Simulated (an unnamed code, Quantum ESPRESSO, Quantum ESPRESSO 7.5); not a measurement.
# Ballistic transmission: C2 chain between two Ag chains

Wanted: the transmission near the Fermi level and the conductance of this junction: C2 chain between two Ag chains.

Calculated with Quantum ESPRESSO 7.5; plane-wave DFT, PBE, GBRV ultrasoft pseudopotentials (cross-check by the unnamed code with PAW datasets).

## Step 1: The structure

The cell holds 14 atoms: 12 Ag and 2 C. Its edges and angles: a = 7.500 Å, b = 7.500 Å, c = 34.318 Å, α = 90.0°, β = 90.0°, γ = 90.0°. Regions: left lead, 6 atoms (6 Ag); channel, 2 atoms (2 C); right lead, 6 atoms (6 Ag). Vacuum lies along a and b. The structure is stacked along c, and the current runs across the ab planes.

## Step 2: SCF with pw.x

One periodic cell holds a stretch of lead, the junction and more lead; the atoms stay as built.

scf.in reads:

```
&control
  prefix = 'scf'
  outdir = './out'
  pseudo_dir = './pseudo'
  calculation = 'scf'
  tprnfor = .true.
/
&system
  ibrav = 0
  nat = 14
  ntyp = 2
  ecutwfc = 34
  ecutrho = 170
  occupations = 'smearing'
  smearing = 'mv'
  degauss = 0.01
/
&electrons
  conv_thr = 1e-07
  mixing_beta = 0.25
  electron_maxstep = 120
  mixing_mode = 'local-TF'
/
ATOMIC_SPECIES
  Ag  107.8682  ag_pbe_v1.4.uspp.F.UPF
  C   12.0110  c_pbe_v1.2.uspp.F.UPF
CELL_PARAMETERS angstrom
  7.50000000000000 0.00000000000000 0.00000000000000
  0.00000000000000 7.50000000000000 0.00000000000000
  0.00000000000000 0.00000000000000 34.31840000000000
ATOMIC_POSITIONS crystal
  Ag  0.500000000000 0.500000000000 0.000000000000
  Ag  0.500000000000 0.500000000000 0.077509441000
  Ag  0.500000000000 0.500000000000 0.155018881999
  Ag  0.500000000000 0.500000000000 0.232528322999
  Ag  0.500000000000 0.500000000000 0.310037763998
  Ag  0.500000000000 0.500000000000 0.387547204998
  C   0.500000000000 0.500000000000 0.443324863630
  C   0.500000000000 0.500000000000 0.479165695370
  Ag  0.500000000000 0.500000000000 0.534943354003
  Ag  0.500000000000 0.500000000000 0.612452795002
  Ag  0.500000000000 0.500000000000 0.689962236002
  Ag  0.500000000000 0.500000000000 0.767471677001
  Ag  0.500000000000 0.500000000000 0.844981118001
  Ag  0.500000000000 0.500000000000 0.922490559000
K_POINTS automatic
  1 1 3 0 0 0
```

Launch:

```bash
> OMP_NUM_THREADS=1 mpirun -n 4 pw.x -nk 1 -in scf.in > scf.out
```

Log:

```text
Program PWSCF v.7.5 starts
[citation notice left out]

     Parallel version (MPI & OpenMP), running on       4 processor cores
     Number of MPI processes:                 4
     Threads/MPI process:                     1

     MPI processes distributed on     1 nodes
[...]
Current dimensions of program PWSCF are:
     Max number of different atomic species (ntypx) = 10
     Max number of k-points (npk) =  40000
     Max angular momentum in pseudopotentials (lmaxx) =  4
     Message from routine setup:
     using ibrav=0 with symmetry is DISCOURAGED, use correct ibrav instead

     R & G space division:  proc/nbgrp/npool/nimage =       4
     Subspace diagonalization in iterative solution of the eigenvalue problem:
     a serial algorithm will be used

     Parallelization info
     --------------------
     sticks:   dense  smooth     PW     G-vecs:    dense   smooth      PW
     Min         677     544    138               121893    87214   11110
     Max         678     545    139               121918    87229   11123
     Sum        2709    2177    553               487601   348881   44465

     Using Slab Decomposition

     bravais-lattice index     =            0
     lattice parameter (alat)  =      14.1729  a.u.
     unit-cell volume          =   13027.0524 (a.u.)^3
     number of atoms/cell      =           14
     number of atomic types    =            2
     number of electrons       =       236.00
     number of Kohn-Sham states=          142
     kinetic-energy cutoff     =      34.0000  Ry
     charge density cutoff     =     170.0000  Ry
     scf convergence threshold =      1.0E-07
     mixing beta               =       0.2500
     number of iterations used =            8  local-TF  mixing
     Exchange-correlation= SLA  PW   PBE  PBE
                           (   1   4   3   4   0   0   0)

     celldm(1)=  14.172946  celldm(2)=   0.000000  celldm(3)=   0.000000
     celldm(4)=   0.000000  celldm(5)=   0.000000  celldm(6)=   0.000000

     crystal axes: (cart. coord. in units of alat)
               a(1) = (   1.000000   0.000000   0.000000 )
               a(2) = (   0.000000   1.000000   0.000000 )
               a(3) = (   0.000000   0.000000   4.575787 )

     reciprocal axes: (cart. coord. in units 2 pi/alat)
               b(1) = (  1.000000  0.000000  0.000000 )
               b(2) = (  0.000000  1.000000  0.000000 )
               b(3) = (  0.000000  0.000000  0.218542 )

     PseudoPot. # 1 for Ag read from file:
     ./pseudo/ag_pbe_v1.4.uspp.F.UPF
     Pseudo is Ultrasoft + core correction, Zval = 19.0
     Generated by new atomic code, or converted to UPF format
     Using radial grid of  887 points,  6 beta functions with:
                l(1) =   0
                l(2) =   0
                l(3) =   1
                l(4) =   1
                l(5) =   2
                l(6) =   2
     Q(r) pseudized with  6 coefficients,  rinner =    1.300   1.300   1.300
                                                       1.300   1.300

     PseudoPot. # 2 for C  read from file:
     ./pseudo/c_pbe_v1.2.uspp.F.UPF
     Pseudo is Ultrasoft + core correction, Zval =  4.0
     Generated by new atomic code, or converted to UPF format
     Using radial grid of  721 points,  4 beta functions with:
                l(1) =   0
                l(2) =   0
                l(3) =   1
                l(4) =   1
     Q(r) pseudized with  8 coefficients,  rinner =    1.100   1.100   1.100

     atomic species   valence    mass     pseudopotential
     Ag               19.00   107.86820     Ag( 1.00)
     C                 4.00    12.01100     C ( 1.00)

      8 Sym. Ops. (no inversion) found

   Cartesian axes

     site n.     atom                  positions (alat units)
         1        Ag     tau(   1) = (   0.5000000   0.5000000   0.0000000  )
         2        Ag     tau(   2) = (   0.5000000   0.5000000   0.3546667  )
         3        Ag     tau(   3) = (   0.5000000   0.5000000   0.7093333  )
         4        Ag     tau(   4) = (   0.5000000   0.5000000   1.0640000  )
         5        Ag     tau(   5) = (   0.5000000   0.5000000   1.4186667  )
         6        Ag     tau(   6) = (   0.5000000   0.5000000   1.7733333  )
         7        C      tau(   7) = (   0.5000000   0.5000000   2.0285600  )
         8        C      tau(   8) = (   0.5000000   0.5000000   2.1925600  )
         9        Ag     tau(   9) = (   0.5000000   0.5000000   2.4477867  )
        10        Ag     tau(  10) = (   0.5000000   0.5000000   2.8024533  )
        11        Ag     tau(  11) = (   0.5000000   0.5000000   3.1571200  )
        12        Ag     tau(  12) = (   0.5000000   0.5000000   3.5117867  )
        13        Ag     tau(  13) = (   0.5000000   0.5000000   3.8664533  )
        14        Ag     tau(  14) = (   0.5000000   0.5000000   4.2211200  )

     number of k points=     2  Marzari-Vanderbilt smearing, width (Ry)=  0.0100
                       cart. coord. in units 2pi/alat
        k(    1) = (   0.0000000   0.0000000   0.0000000), wk =   0.6666667
        k(    2) = (   0.0000000   0.0000000   0.0728472), wk =   1.3333333

     Dense  grid:   487601 G-vectors     FFT dimensions: (  60,  60, 270)

     Smooth grid:   348881 G-vectors     FFT dimensions: (  54,  54, 243)

     Estimated max dynamical RAM per process >     592.77 MB

     Estimated total dynamical RAM >       2.32 GB

     Initial potential from superposition of free atoms

     starting charge     229.9994, renormalised to     236.0000

     negative rho (up, down):  2.044E-02 0.000E+00
     Starting wfcs are  164 randomized atomic wfcs

     total cpu time spent up to now is        4.6 secs

     per-process dynamical memory:   163.1 Mb

     Self-consistent Calculation

     iteration #  1     ecut=    34.00 Ry     beta= 0.25
     Davidson diagonalization with overlap
     ethr =  1.00E-02,  avg # of iterations =  2.0

     negative rho (up, down):  3.281E-01 0.000E+00

     total cpu time spent up to now is       17.2 secs

     total energy              =   -3568.93840438 Ry
     estimated scf accuracy    <      59.91650517 Ry

     iteration #  2     ecut=    34.00 Ry     beta= 0.25
[...]
negative rho (up, down):  5.316E-01 0.000E+00

[...]
total energy              =   -3569.15299783 Ry
     estimated scf accuracy    <      10.72136624 Ry

     iteration #  3     ecut=    34.00 Ry     beta= 0.25
[...]
negative rho (up, down):  6.472E-01 0.000E+00

[...]
total energy              =   -3568.86856002 Ry
     estimated scf accuracy    <       0.47404440 Ry

     iteration #  9     ecut=    34.00 Ry     beta= 0.25
[...]
negative rho (up, down):  7.747E-02 0.000E+00

[...]
total energy              =   -3568.88035634 Ry
     estimated scf accuracy    <       0.01488716 Ry

     iteration # 10     ecut=    34.00 Ry     beta= 0.25
[...]
negative rho (up, down):  1.788E-02 0.000E+00

[...]
total energy              =   -3568.87876400 Ry
     estimated scf accuracy    <       0.00209713 Ry

     iteration # 11     ecut=    34.00 Ry     beta= 0.25
[...]
negative rho (up, down):  1.129E-02 0.000E+00

[...]
total energy              =   -3568.87893100 Ry
     estimated scf accuracy    <       0.00030873 Ry

     iteration # 12     ecut=    34.00 Ry     beta= 0.25
[...]
negative rho (up, down):  6.827E-03 0.000E+00

[...]
total energy              =   -3568.87891470 Ry
     estimated scf accuracy    <       0.00036336 Ry

     iteration # 13     ecut=    34.00 Ry     beta= 0.25
[...]
negative rho (up, down):  5.599E-03 0.000E+00

[...]
total energy              =   -3568.87892890 Ry
     estimated scf accuracy    <       0.00003401 Ry

     iteration # 14     ecut=    34.00 Ry     beta= 0.25
[...]
negative rho (up, down):  5.837E-03 0.000E+00

[...]
total energy              =   -3568.87893699 Ry
     estimated scf accuracy    <       0.00002527 Ry

     iteration # 15     ecut=    34.00 Ry     beta= 0.25
[...]
negative rho (up, down):  6.292E-03 0.000E+00

[...]
total energy              =   -3568.87893919 Ry
     estimated scf accuracy    <       0.00002458 Ry

     iteration # 16     ecut=    34.00 Ry     beta= 0.25
[...]
negative rho (up, down):  6.454E-03 0.000E+00

[...]
total energy              =   -3568.87893955 Ry
     estimated scf accuracy    <       0.00002412 Ry

     iteration # 17     ecut=    34.00 Ry     beta= 0.25
[...]
negative rho (up, down):  6.504E-03 0.000E+00

[...]
total energy              =   -3568.87893954 Ry
     estimated scf accuracy    <       0.00000531 Ry

     iteration # 18     ecut=    34.00 Ry     beta= 0.25
[...]
negative rho (up, down):  6.494E-03 0.000E+00

[...]
total energy              =   -3568.87893973 Ry
     estimated scf accuracy    <       0.00000011 Ry

     iteration # 19     ecut=    34.00 Ry     beta= 0.25
[...]
negative rho (up, down):  6.485E-03 0.000E+00

[...]
End of self-consistent calculation

          k = 0.0000 0.0000 0.0000 ( 43561 PWs)   bands (ev):

   -93.4020 -93.4020 -93.3868 -93.3859 -93.3736 -93.3671 -93.3670 -93.3650
   -93.3486 -93.3486 -93.3187 -93.3187 -57.0904 -57.0900 -57.0655 -57.0467
   -57.0278 -57.0077 -56.9694 -56.9401 -56.9236 -56.8948 -56.8694 -56.8670
   -56.8670 -56.8669 -56.8669 -56.8560 -56.8492 -56.8492 -56.8483 -56.8483
   -56.8351 -56.8351 -56.8259 -56.8259 -56.8121 -56.8121 -56.8120 -56.8120
   -56.8083 -56.8083 -56.8083 -56.8083 -56.6991 -56.6991 -56.6991 -56.6991
   -14.7969  -9.0413  -7.9805  -7.5249  -7.3648  -7.0163  -6.7349  -6.5795
    -6.5795  -6.5180  -6.5180  -6.4690  -6.4690  -6.2992  -6.2992  -6.2333
    -6.2220  -6.2220  -5.9782  -5.9782  -5.9149  -5.8572  -5.8572  -5.7847
    -5.7818  -5.7681  -5.7653  -5.7422  -5.7397  -5.7050  -5.7026  -5.6448
    -5.6427  -5.5993  -5.5974  -5.5731  -5.5714  -5.5672  -5.5672  -5.5346
    -5.5331  -5.4999  -5.4985  -5.4802  -5.4789  -5.4677  -5.4476  -5.4476
    -5.3223  -5.3211  -5.3211  -5.3200  -5.2064  -5.2064  -5.1928  -5.0836
    -5.0836  -4.9635  -4.9635  -4.9169  -4.7810  -4.0501  -4.0499  -3.9437
    -3.8089  -3.5671  -3.4486  -3.1116  -3.0729  -3.0729  -2.9082  -2.3013
    -1.7731  -0.9381  -0.2378   0.4227   0.4227   0.5707   0.5854   0.5854
     0.8962   0.8962   1.1212   1.1212   1.5797   1.6722   1.6722   1.7322
     1.8459   1.8459   1.9371   2.2172   2.4159   2.8987

          k = 0.0000 0.0000 0.0728 ( 43648 PWs)   bands (ev):

   -93.4020 -93.4020 -93.3868 -93.3859 -93.3736 -93.3671 -93.3670 -93.3650
   -93.3486 -93.3486 -93.3187 -93.3187 -57.0904 -57.0900 -57.0655 -57.0467
   -57.0278 -57.0077 -56.9694 -56.9401 -56.9236 -56.8948 -56.8694 -56.8670
   -56.8670 -56.8669 -56.8669 -56.8560 -56.8492 -56.8492 -56.8483 -56.8483
   -56.8351 -56.8351 -56.8259 -56.8259 -56.8121 -56.8121 -56.8120 -56.8120
   -56.8083 -56.8083 -56.8083 -56.8083 -56.6991 -56.6991 -56.6991 -56.6991
   -14.7969  -9.0413  -7.9801  -7.5386  -7.3287  -7.0714  -6.6724  -6.5749
    -6.5749  -6.5358  -6.5358  -6.4393  -6.4393  -6.3449  -6.3449  -6.2978
    -6.1650  -6.1650  -6.0385  -6.0385  -5.8544  -5.7982  -5.7982  -5.7847
    -5.7818  -5.7681  -5.7653  -5.7422  -5.7396  -5.7050  -5.7026  -5.6448
    -5.6427  -5.6257  -5.6257  -5.5994  -5.5974  -5.5731  -5.5713  -5.5346
    -5.5331  -5.5137  -5.4999  -5.4985  -5.4802  -5.4789  -5.3954  -5.3954
    -5.3223  -5.3211  -5.3211  -5.3200  -5.2398  -5.2398  -5.1623  -5.0658
    -5.0658  -4.9681  -4.9681  -4.9321  -4.7765  -4.0593  -4.0376  -3.9520
    -3.7938  -3.6107  -3.3666  -3.2142  -3.0729  -3.0729  -2.8179  -2.3761
    -1.6982  -1.0129  -0.1698   0.4178   0.4178   0.5333   0.6061   0.6061
     0.8419   0.8419   1.2141   1.2141   1.5122   1.5122   1.5800   1.7303
     1.9454   2.0446   2.0446   2.1850   2.3821   2.4915

     the Fermi energy is    -2.9667 ev

!    total energy              =   -3568.87893971 Ry
     estimated scf accuracy    <       0.00000006 Ry
     smearing contrib. (-TS)   =       0.00260450 Ry
     internal energy E=F+TS    =   -3568.88154422 Ry

     The total energy is F=E-TS. E is the sum of the following terms:
     one-electron contribution =   -5077.37909655 Ry
     hartree contribution      =    2500.37304479 Ry
     xc contribution           =    -353.64277477 Ry
     ewald contribution        =    -638.23271769 Ry

     convergence has been achieved in  19 iterations

     negative rho (up, down):  6.485E-03 0.000E+00

     Forces acting on atoms (cartesian axes, Ry/au):

     atom    1 type  1   force =     0.00000000    0.00000000   -0.00334493
     atom    2 type  1   force =     0.00000000    0.00000000    0.00364002
     atom    3 type  1   force =     0.00000000    0.00000000   -0.00409177
     atom    4 type  1   force =     0.00000000    0.00000000    0.00544190
     atom    5 type  1   force =     0.00000000    0.00000000   -0.01298004
     atom    6 type  1   force =     0.00000000    0.00000000   -0.04551029
     atom    7 type  2   force =     0.00000000    0.00000000   -0.01315951
     atom    8 type  2   force =     0.00000000    0.00000000    0.01318133
     atom    9 type  1   force =     0.00000000    0.00000000    0.04557491
     atom   10 type  1   force =     0.00000000    0.00000000    0.01302703
     atom   11 type  1   force =     0.00000000    0.00000000   -0.00544007
     atom   12 type  1   force =     0.00000000    0.00000000    0.00406508
     atom   13 type  1   force =     0.00000000    0.00000000   -0.00368259
     atom   14 type  1   force =     0.00000000    0.00000000    0.00327893

     Total force =     0.070531     Total SCF correction =     0.000928

[...]
=------------------------------------------------------------------------------=
   JOB DONE.
=------------------------------------------------------------------------------=
```

It took 3.6 min on 4 MPI ranks of Arm Neoverse V1, shared host; peak memory 2.4 GiB.

This step gave:

| Item | Value |
| --- | --- |
| free energy | -48557.0716 eV |
| Fermi energy | -2.967 eV |

The program's own clock; routines nest. Time by routine:

| routine | wall time (s) | calls |
| --- | --- | --- |
| PWSCF | 217.4 | 1 |
| electrons | 210.6 | 1 |
| c_bands | 156.1 | 19 |
| cegterg | 154.2 | 38 |
| h_psi | 88.43 | 189 |
| fftw | 73.43 | 29762 |
| vloc_psi | 63.57 | 189 |
| sum_band | 30.15 | 19 |
| calbec | 18.42 | 235 |
| mix_rho | 12.9 | 19 |
| h_psi:calbec | 12.13 | 189 |
| add_vuspsi | 11.95 | 189 |
| s_psi | 11.91 | 189 |
| newd | 10 | 20 |

The run needed 19 iterations to bring the estimated error under 1e-07 Ry; the largest force on any atom, held or free, is 1.17 eV/Å.

(Continued in part 2 of 4.)

[Logs are printed without paths, hosts, clocks, repeated set-up lines and the standing remarks that a program may print on its own settings, such as how far it seeks lower states.]

[Hosts, paths, dates, database ids (printed as entryN), source tags and the programs' standing remarks are cut or masked in the printed files.]

[Maps of the electrostatic potential energy from the unnamed code leave out the sawtooth potential of an applied field or a dipole correction, so their vacuum need not be flat; planar profiles and work functions include it.]
